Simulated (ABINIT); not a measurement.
# BAs (Pm-3m) in ABINIT: reference runs

How does BAs come out in PBE? The cell is run as given.

All numbers are computed with ABINIT 10.8.3 (patched build); they aren't measurements. Logs are shortened: lines on timing, memory, paths and dates and some standing lists are left out, and cuts for length are marked. The log counts tension as positive stress, the text compression.

### Step 1. Starting point

It takes space group Pm-3m (No. 221, cubic). Conventional cell: a = 3.236 Å, b = 3.236 Å, c = 3.236 Å, α = 90.00°, β = 90.00°, γ = 90.00°. B (site symmetry m-3m) is surrounded by 8 As at 2.80 Å. Around As (site symmetry m-3m) lie 8 B at 2.80 Å.

The cell was built by a generator and needn't be a form met in nature.

### Step 2. Single point, PBE

Input file run.abi:

```
pp_dirpath "./"
pseudos "B.GGA_PBE-JTH.xml, As.GGA_PBE-JTH.xml"

acell 3.23586704 3.23586704 3.23586704 Angstrom
rprim
     1.0000000000     0.0000000000     0.0000000000
     0.0000000000     1.0000000000     0.0000000000
     0.0000000000     0.0000000000     1.0000000000
ntypat 2
znucl 5 33
natom 2
typat 1 2
xcart
     0.0000000000     0.0000000000     0.0000000000
     1.6179335200     1.6179335200     1.6179335200 Angstrom

ecut 408.170794 eV
pawecutdg 30.0
pawxcdev 0

kptopt 1
ngkpt 8 8 8
nshiftk 1
shiftk 0.0 0.0 0.0

ixc 11

nband 13
occopt 3
tsmear 0.05 eV

nstep 100
tolvrs 1.0e-9

iomode 3
prtwf 0
prteig 0
prtebands 0
prtden 1
prtvha 1
prtvclmb 1
prtpot 1
```

Potentials or basis: JTH PAW PBE v2.0.

The run is started by

```bash
> abinit run.abi > log 2>&1
```

run.abo:

```text
.Version 10.8.3 of ABINIT
 Symmetries : space group Pm -3 m (#221); Bravais cP (primitive cubic)
================================================================================
 Values of the parameters that define the memory need of the present run
     intxc =       0    ionmov =       0      iscf =      17    lmnmax =      18
     lnmax =       6     mgfft =      24  mpssoang =       3    mqgrid =    3001
     natom =       2  nloc_mem =       2    nspden =       1   nspinor =       1
    nsppol =       1      nsym =      48    n1xccc =       1    ntypat =       2
    occopt =       3   xclevel =       2
       mpw =         651          nfft =       13824          nkpt =          35
 PAW method is used; the additional fine FFT grid is defined by:
   mgfftf=        32    nfftf =     32768
================================================================================
================================================================================

--------------------------------------------------------------------------------
------------- Echo of variables that govern the present computation ------------
--------------------------------------------------------------------------------
 -outvars: echo values of preprocessed input variables --------
            acell      6.1149024855E+00  6.1149024855E+00  6.1149024855E+00 Bohr
              amu      1.08110000E+01  7.49215900E+01
             ecut      1.50000000E+01 Hartree
              ixc          11
         kptrlatt        8    0    0      0    8    0      0    0    8
          kptrlen      4.89192199E+01
            natom           2
            nband          13
            ngfft          24      24      24
          ngfftdg          32      32      32
             nkpt          35
            nstep         100
             nsym          48
           ntypat           2
           occopt           3
        pawecutdg      3.00000000E+01 Hartree
         pawxcdev           0
        prtebands           0
           prteig           0
           prtpot           1
         prtvclmb           1
           prtvha           1
            prtwf           0
          spgroup         221
           tolvrs      1.00000000E-09
           tsmear      1.83746611E-03 Hartree
            typat      1  2
           useylm           1
           xangst      0.0000000000E+00  0.0000000000E+00  0.0000000000E+00
                       1.6179335200E+00  1.6179335200E+00  1.6179335200E+00
            xcart      0.0000000000E+00  0.0000000000E+00  0.0000000000E+00
                       3.0574512427E+00  3.0574512427E+00  3.0574512427E+00
             xred      0.0000000000E+00  0.0000000000E+00  0.0000000000E+00
                       5.0000000000E-01  5.0000000000E-01  5.0000000000E-01
            znucl        5.00000   33.00000

================================================================================

 chkinp: Checking input parameters for consistency.

================================================================================
[... 125 lines left out ...]
 rms dE/dt=  0.0000E+00; max dE/dt=  0.0000E+00; dE/dt below (all hartree)
    1       0.000000000000      0.000000000000      0.000000000000
    2       0.000000000000      0.000000000000      0.000000000000

 cartesian coordinates (angstrom) at end:
    1      0.00000000000000     0.00000000000000     0.00000000000000
    2      1.61793352000000     1.61793352000000     1.61793352000000

 cartesian forces (hartree/bohr) at end:
    1     -0.00000000000000    -0.00000000000000    -0.00000000000000
    2     -0.00000000000000    -0.00000000000000    -0.00000000000000
 frms,max,avg= 0.0000000E+00 0.0000000E+00   0.000E+00  0.000E+00  0.000E+00 h/b

 cartesian forces (eV/Angstrom) at end:
    1     -0.00000000000000    -0.00000000000000    -0.00000000000000
    2     -0.00000000000000    -0.00000000000000    -0.00000000000000
 frms,max,avg= 0.0000000E+00 0.0000000E+00   0.000E+00  0.000E+00  0.000E+00 e/A
 length scales=  6.114902485452  6.114902485452  6.114902485452 bohr
              =  3.235867040000  3.235867040000  3.235867040000 angstroms
 Fermi (or HOMO) energy (hartree) =   0.18303   Average Vxc (hartree)=  -0.37145
 Eigenvalues (hartree) for nkpt=  35  k points:
 kpt#   1, nband= 13, wtk=  0.00195, kpt=  0.0000  0.0000  0.0000 (reduced coord)
  -1.14493   -1.14493   -1.14431   -1.14431   -1.14431   -0.30552    0.09722    0.16341
   0.16341    0.16341    0.40164    0.40164    0.42923
      occupation numbers for kpt#   1
   2.00000    2.00000    2.00000    2.00000    2.00000    2.00000    2.00000    1.99995
   1.99995    1.99995    0.00000    0.00000    0.00000
 prteigrs : prtvol=0 or 1, do not print more k-points.

--- !EnergyTerms
iteration_state     : {dtset: 1, }
comment             : Components of total free energy in Hartree
kinetic             :  5.04048310862741E+00
hartree             :  3.47433264808780E+01
xc                  : -3.09157472716544E+00
Ewald energy        : -6.01891730286993E+01
psp_core            :  2.17514212353153E+00
local_psp           : -9.38663870673547E+01
PAW spherical_terms : -1.41063801576655E+00
internal            : -1.16598821125949E+02
'-kT*entropy'       : -3.24885281138093E-04
total_energy        : -1.16599146011230E+02
total_energy_eV     : -3.17282439806312E+03
...

--- !EnergyTermsDC
iteration_state     : {dtset: 1, }
comment             : '"Double-counting" decomposition of free energy'
band_energy         : -1.15052403985039E+01
Ewald energy        : -6.01891730286993E+01
psp_core            :  2.17514212353153E+00
xc_dc               : -3.38905652656930E+01
PAW spherical_terms : -1.31889956290690E+01
internal            : -1.16598832198434E+02
'-kT*entropy'       : -3.24885281138093E-04
total_energy_dc     : -1.16599157083715E+02
total_energy_dc_eV  : -3.17282469936077E+03
...

--- !EnergyTermsWithPAWCore
iteration_state     : {dtset: 1, }
comment             : 'Components of total free energy, including PAW core contributions'
Total energy        : -2.28569501525812E+03
Total energy DC     : -2.28569502633061E+03
Total energy (eV)   : -6.21969299007022E+04
Total energy DC (eV): -6.21969302019999E+04
...

 Cartesian components of stress tensor (hartree/bohr^3)
  sigma(1 1)=  5.03895596E-04  sigma(3 2)=  0.00000000E+00
  sigma(2 2)=  5.03895596E-04  sigma(3 1)=  0.00000000E+00
  sigma(3 3)=  5.03895596E-04  sigma(2 1)=  0.00000000E+00

-Cartesian components of stress tensor (GPa)         [Pressure= -1.4825E+01 GPa]
- sigma(1 1)=  1.48251203E+01  sigma(3 2)=  0.00000000E+00
- sigma(2 2)=  1.48251203E+01  sigma(3 1)=  0.00000000E+00
- sigma(3 3)=  1.48251203E+01  sigma(2 1)=  0.00000000E+00

== END DATASET(S) ==============================================================
================================================================================

 -outvars: echo values of variables after computation  --------
            acell      6.1149024855E+00  6.1149024855E+00  6.1149024855E+00 Bohr
           etotal     -1.1659915708E+02
            fcart     -0.0000000000E+00 -0.0000000000E+00 -0.0000000000E+00
                      -0.0000000000E+00 -0.0000000000E+00 -0.0000000000E+00
           strten      5.0389559553E-04  5.0389559553E-04  5.0389559553E-04
                       0.0000000000E+00  0.0000000000E+00  0.0000000000E+00
           xangst      0.0000000000E+00  0.0000000000E+00  0.0000000000E+00
                       1.6179335200E+00  1.6179335200E+00  1.6179335200E+00
             xred      0.0000000000E+00  0.0000000000E+00  0.0000000000E+00
                       5.0000000000E-01  5.0000000000E-01  5.0000000000E-01
 Calculation completed.
```

It took 9.3 s on 1 thread of Arm Neoverse V1, shared host; peak memory 0.09 GiB.

What came out:

```yaml
Free_energy: -3172.8247 eV
Pressure: -14.8 GPa
Band_gap_on_the_k_mesh: none (metal or under the smearing width)
Valence_electrons_inside_the_program's_atomic_spheres: B 1.31; As 12.41
```

Levels at points of the mesh, in eV from the Fermi level:
| k point | band 5 | band 6 | band 7 | band 8 | band 9 | band 10 | band 11 | band 12 | band 13 |
| --- | --- | --- | --- | --- | --- | --- | --- | --- | --- |
| (0.00, 0.00, 0.00) | -36.12 | -13.29 | -2.33 | -0.53 | -0.53 | -0.53 | 5.95 | 5.95 | 6.70 |
| (0.50, 0.00, 0.00) | -36.12 | -11.32 | -8.01 | 1.96 | 2.22 | 2.22 | 2.52 | 2.59 | 2.59 |
| (0.50, 0.50, 0.00) | -36.11 | -9.64 | -4.96 | -4.96 | -4.87 | 3.33 | 3.47 | 5.51 | 5.51 |
| (0.50, 0.50, 0.50) | -36.11 | -8.28 | -3.10 | -2.21 | -2.21 | -2.21 | -0.90 | -0.90 | -0.90 |

### Step 3. Single point, PBE

Input file run.py:

```python
import json, os
import numpy as np
from ase.units import GPa
from ase.calculators.abinit import Abinit, AbinitProfile
from ase import Atoms

atoms = Atoms(['B', 'As'],
              cell=[[3.23586704, 0.0, 0.0], [0.0, 3.23586704, 0.0], [0.0, 0.0, 3.23586704]],
              scaled_positions=[[0.0, 0.0, 0.0], [0.5, 0.5, 0.5]],
              pbc=True)

profile = AbinitProfile(command='abinit', pp_paths=[os.path.abspath('pseudos')])
params = dict(
    pps='pawxml', xc='PBE',
    ecut=408.1708,
    pawecutdg=816.3416,
    pawxcdev=0,
    kptopt=1,
    ngkpt=[8, 8, 8],
    nshiftk=1,
    shiftk=[0.0, 0.0, 0.0],
    ixc=11,
    nband=13,
    occopt=3,
    tsmear=0.05,
    nstep=100,
    tolvrs=1e-09,
    prtwf=0,
    prtden=0,
)

atoms.calc = Abinit(profile=profile, directory='run', **params)
energy = atoms.get_potential_energy()
forces = atoms.get_forces()
stress = atoms.get_stress()
print(f'energy {energy:.6f} eV')
print('forces (eV/A)')
print(np.round(forces, 5))
print('stress (GPa, Voigt, tension positive)', np.round(stress / GPa, 4))
json.dump(dict(energy=energy, forces=forces.tolist(), stress=stress.tolist(), cell=atoms.cell.tolist(), frac=atoms.get_scaled_positions(wrap=False).tolist()), open('results.json', 'w'))
```

Potentials or basis: JTH PAW PBE v2.0.

The run is started by

```bash
> python run.py
```

Log:

```text
energy -3172.824398 eV
forces (eV/A)
[[-0. -0. -0.]
 [-0. -0. -0.]]
stress (GPa, Voigt, tension positive) [14.8251 14.8251 14.8251  0.      0.      0.    ]
```

abinit.in:

```text
ecut 408.1708 eV
ixc 11
kptopt 1
natom 2
nband 13
ngkpt
8 8 8
nshiftk 1
nsppol 1
nstep 100
occopt 3
pawecutdg 816.3416 eV
pawxcdev 0
prtden 0
prtwf 0
shiftk
0.0 0.0 0.0
tolvrs 1e-09
tsmear 0.05 eV
#Definition of the unit cell
acell
1.00000000000000 1.00000000000000 1.00000000000000 Angstrom
rprim
3.23586704000000 0.00000000000000 0.00000000000000
0.00000000000000 3.23586704000000 0.00000000000000
0.00000000000000 0.00000000000000 3.23586704000000
chkprim 0 # Allow non-primitive cells
#Definition of the atom types
ntypat 2
znucl 5 33
#Enumerate different atomic species
typat
 1 2
pseudos "./pseudos/B.GGA_PBE-JTH.xml,
./pseudos/As.GGA_PBE-JTH.xml"
#Definition of the atoms
xcart
0.00000000000000 0.00000000000000 0.00000000000000
3.05745124261130 3.05745124261130 3.05745124261130
chkexit 1 # abinit.exit file in the running directory terminates after the current SCF
```

abinit.abo:

```text
.Version 10.8.3 of ABINIT
 Symmetries : space group Pm -3 m (#221); Bravais cP (primitive cubic)
================================================================================
 Values of the parameters that define the memory need of the present run
     intxc =       0    ionmov =       0      iscf =      17    lmnmax =      18
     lnmax =       6     mgfft =      24  mpssoang =       3    mqgrid =    3001
     natom =       2  nloc_mem =       2    nspden =       1   nspinor =       1
    nsppol =       1      nsym =      48    n1xccc =       1    ntypat =       2
    occopt =       3   xclevel =       2
       mpw =         651          nfft =       13824          nkpt =          35
 PAW method is used; the additional fine FFT grid is defined by:
   mgfftf=        32    nfftf =     32768
================================================================================
================================================================================

--------------------------------------------------------------------------------
------------- Echo of variables that govern the present computation ------------
--------------------------------------------------------------------------------
 -outvars: echo values of preprocessed input variables --------
            acell      1.8897261259E+00  1.8897261259E+00  1.8897261259E+00 Bohr
              amu      1.08110000E+01  7.49215900E+01
          chkexit           1
          chkprim           0
             ecut      1.50000002E+01 Hartree
              ixc          11
         kptrlatt        8    0    0      0    8    0      0    0    8
          kptrlen      4.89192199E+01
            natom           2
            nband          13
            ngfft          24      24      24
          ngfftdg          32      32      32
             nkpt          35
            nstep         100
             nsym          48
           ntypat           2
           occopt           3
        pawecutdg      3.00000005E+01 Hartree
         pawxcdev           0
           prtden           0
            prtwf           0
            rprim      3.2358670400E+00  0.0000000000E+00  0.0000000000E+00
                       0.0000000000E+00  3.2358670400E+00  0.0000000000E+00
                       0.0000000000E+00  0.0000000000E+00  3.2358670400E+00
          spgroup         221
           tolvrs      1.00000000E-09
           tsmear      1.83746611E-03 Hartree
            typat      1  2
           useylm           1
           xangst      0.0000000000E+00  0.0000000000E+00  0.0000000000E+00
                       1.6179335200E+00  1.6179335200E+00  1.6179335200E+00
            xcart      0.0000000000E+00  0.0000000000E+00  0.0000000000E+00
                       3.0574512427E+00  3.0574512427E+00  3.0574512427E+00
             xred      0.0000000000E+00  0.0000000000E+00  0.0000000000E+00
                       5.0000000000E-01  5.0000000000E-01  5.0000000000E-01
            znucl        5.00000   33.00000

================================================================================

 chkinp: Checking input parameters for consistency.

[... 129 lines left out ...]

 cartesian coordinates (angstrom) at end:
    1      0.00000000000000     0.00000000000000     0.00000000000000
    2      1.61793352000000     1.61793352000000     1.61793352000000

 cartesian forces (hartree/bohr) at end:
    1     -0.00000000000000    -0.00000000000000    -0.00000000000000
    2     -0.00000000000000    -0.00000000000000    -0.00000000000000
 frms,max,avg= 0.0000000E+00 0.0000000E+00   0.000E+00  0.000E+00  0.000E+00 h/b

 cartesian forces (eV/Angstrom) at end:
    1     -0.00000000000000    -0.00000000000000    -0.00000000000000
    2     -0.00000000000000    -0.00000000000000    -0.00000000000000
 frms,max,avg= 0.0000000E+00 0.0000000E+00   0.000E+00  0.000E+00  0.000E+00 e/A
 length scales=  1.889726125908  1.889726125908  1.889726125908 bohr
              =  1.000000000000  1.000000000000  1.000000000000 angstroms
 Fermi (or HOMO) energy (hartree) =   0.18303   Average Vxc (hartree)=  -0.37145
 Eigenvalues (hartree) for nkpt=  35  k points:
 kpt#   1, nband= 13, wtk=  0.00195, kpt=  0.0000  0.0000  0.0000 (reduced coord)
  -1.14493   -1.14493   -1.14431   -1.14431   -1.14431   -0.30552    0.09722    0.16341
   0.16341    0.16341    0.40164    0.40164    0.42923
      occupation numbers for kpt#   1
   2.00000    2.00000    2.00000    2.00000    2.00000    2.00000    2.00000    1.99995
   1.99995    1.99995    0.00000    0.00000    0.00000
 prteigrs : prtvol=0 or 1, do not print more k-points.

--- !EnergyTerms
iteration_state     : {dtset: 1, }
comment             : Components of total free energy in Hartree
kinetic             :  5.04048310847332E+00
hartree             :  3.47433264805048E+01
xc                  : -3.09157472744588E+00
Ewald energy        : -6.01891730286993E+01
psp_core            :  2.17514212353153E+00
local_psp           : -9.38663870667384E+01
PAW spherical_terms : -1.41063801634539E+00
internal            : -1.16598821126719E+02
'-kT*entropy'       : -3.24885280970240E-04
total_energy        : -1.16599146012000E+02
total_energy_eV     : -3.17282439808407E+03
...

--- !EnergyTermsDC
iteration_state     : {dtset: 1, }
comment             : '"Double-counting" decomposition of free energy'
band_energy         : -1.15052404005019E+01
Ewald energy        : -6.01891730286993E+01
psp_core            :  2.17514212353153E+00
xc_dc               : -3.38905652652340E+01
PAW spherical_terms : -1.31889956275306E+01
internal            : -1.16598832198434E+02
'-kT*entropy'       : -3.24885280970240E-04
total_energy_dc     : -1.16599157083715E+02
total_energy_dc_eV  : -3.17282469936079E+03
...

--- !EnergyTermsWithPAWCore
iteration_state     : {dtset: 1, }
comment             : 'Components of total free energy, including PAW core contributions'
Total energy        : -2.28569501525889E+03
Total energy DC     : -2.28569502633061E+03
Total energy (eV)   : -6.21969299007232E+04
Total energy DC (eV): -6.21969302019999E+04
...

 Cartesian components of stress tensor (hartree/bohr^3)
  sigma(1 1)=  5.03895598E-04  sigma(3 2)=  0.00000000E+00
  sigma(2 2)=  5.03895598E-04  sigma(3 1)=  0.00000000E+00
  sigma(3 3)=  5.03895598E-04  sigma(2 1)=  0.00000000E+00

-Cartesian components of stress tensor (GPa)         [Pressure= -1.4825E+01 GPa]
- sigma(1 1)=  1.48251203E+01  sigma(3 2)=  0.00000000E+00
- sigma(2 2)=  1.48251203E+01  sigma(3 1)=  0.00000000E+00
- sigma(3 3)=  1.48251203E+01  sigma(2 1)=  0.00000000E+00

== END DATASET(S) ==============================================================
================================================================================

 -outvars: echo values of variables after computation  --------
            acell      1.8897261259E+00  1.8897261259E+00  1.8897261259E+00 Bohr
           etotal     -1.1659915708E+02
            fcart     -0.0000000000E+00 -0.0000000000E+00 -0.0000000000E+00
                      -0.0000000000E+00 -0.0000000000E+00 -0.0000000000E+00
            rprim      3.2358670400E+00  0.0000000000E+00  0.0000000000E+00
                       0.0000000000E+00  3.2358670400E+00  0.0000000000E+00
                       0.0000000000E+00  0.0000000000E+00  3.2358670400E+00
           strten      5.0389559782E-04  5.0389559782E-04  5.0389559782E-04
                       0.0000000000E+00  0.0000000000E+00  0.0000000000E+00
           xangst      0.0000000000E+00  0.0000000000E+00  0.0000000000E+00
                       1.6179335200E+00  1.6179335200E+00  1.6179335200E+00
             xred      0.0000000000E+00  0.0000000000E+00  0.0000000000E+00
                       5.0000000000E-01  5.0000000000E-01  5.0000000000E-01
 Calculation completed.
```

It took 9.9 s on 1 thread of Arm Neoverse V1, shared host; peak memory 0.09 GiB.

What came out:

| Property | Result |
| --- | --- |
| Free energy | -3172.8247 eV |
| Pressure | -14.8 GPa |
| Band gap on the k mesh | none (metal or under the smearing width) |
| Valence electrons inside the program's atomic spheres | B 1.31; As 12.41 |

Levels at points of the mesh, in eV from the Fermi level:
| k point | band 5 | band 6 | band 7 | band 8 | band 9 | band 10 | band 11 | band 12 | band 13 |
| --- | --- | --- | --- | --- | --- | --- | --- | --- | --- |
| (0.00, 0.00, 0.00) | -36.12 | -13.29 | -2.33 | -0.53 | -0.53 | -0.53 | 5.95 | 5.95 | 6.70 |
| (0.50, 0.00, 0.00) | -36.12 | -11.32 | -8.01 | 1.96 | 2.22 | 2.22 | 2.52 | 2.59 | 2.59 |
| (0.50, 0.50, 0.00) | -36.11 | -9.64 | -4.96 | -4.96 | -4.87 | 3.33 | 3.47 | 5.51 | 5.51 |
| (0.50, 0.50, 0.50) | -36.11 | -8.28 | -3.10 | -2.21 | -2.21 | -2.21 | -0.90 | -0.90 | -0.90 |
